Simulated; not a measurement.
**A strain series on YSb (zincblende): isotropic on every length**

YSb in the zincblende structure, relaxed with r2SCAN in a PAW code, then strained (isotropic on every length; changes of length per length, axes as in the cell below) with the atoms relaxed again within the symmetry that is left. Space group F-43m (No. 216), cubic; a = 6.937 Å in the conventional setting, 41.72 Å³ an atom. Around Y lie 4 Sb at 3.00 Å; around Sb lie 4 Y at 3.00 Å. No spin polarisation and no zero-point or thermal motion; the cell was built from a prototype and may be hypothetical.

```
CELL_PARAMETERS angstrom
0.00000 3.46826 3.46826
3.46826 0.00000 3.46826
3.46826 3.46826 0.00000
ATOMIC_POSITIONS crystal
Y 0.00000 0.00000 0.00000
Sb 0.25000 0.25000 0.25000
```

Gaps are the least over each mesh (PBE 6×6×6, r2SCAN 6×6×6, HSE06 4×4×4 when unstrained) and the special points, which keep their unstrained names; stress is the change from the unstrained cell, compression positive.

```csv
strain (%),"gap, PBE (eV)","gap, r2SCAN (eV)","gap, HSE06 (eV)","edges, HSE06","mean stress, r2SCAN (GPa)","energy rise, r2SCAN (meV/atom)"
-1.54,1.407,1.704,2.047,X,+2.06,11.7
-0.5,1.442,1.737,2.084,X,+0.63,1.2
-0.32,1.448,1.743,2.090,X,+0.40,0.5
0.0,1.458,1.752,2.101,X,0.00,0.0
+2.5,1.521,1.810,2.167,X,-2.60,27.6
+4.51,1.557,1.841,2.203,X,-4.14,85.1
```

Between zero and the nearest strains the slope of the HSE06 gap against strain is +0.032 eV per percent for negative and +0.026 for positive strain.

No spin-orbit coupling is included; it can move band edges with weight on the heavy atoms by tenths of an eV.

The meshes of the hybrids are coarse, so their gaps aren't converged to the digits shown.

Wall-clock times with 2 atoms in the input: PBE single point (6 runs), 0.79 to 1.7 s each; r2SCAN single point (6 runs), 1.5 to 3.4 s each; HSE06 single point (6 runs), 15 to 41 s each. They ran on 2 to 4 threads of Intel Xeon Platinum 8488C (Sapphire Rapids) or Intel Xeon Platinum 8559C (Emerald Rapids), where recorded. Each time covers all that its run computed. Some hosts were shared, and the program was a development build.
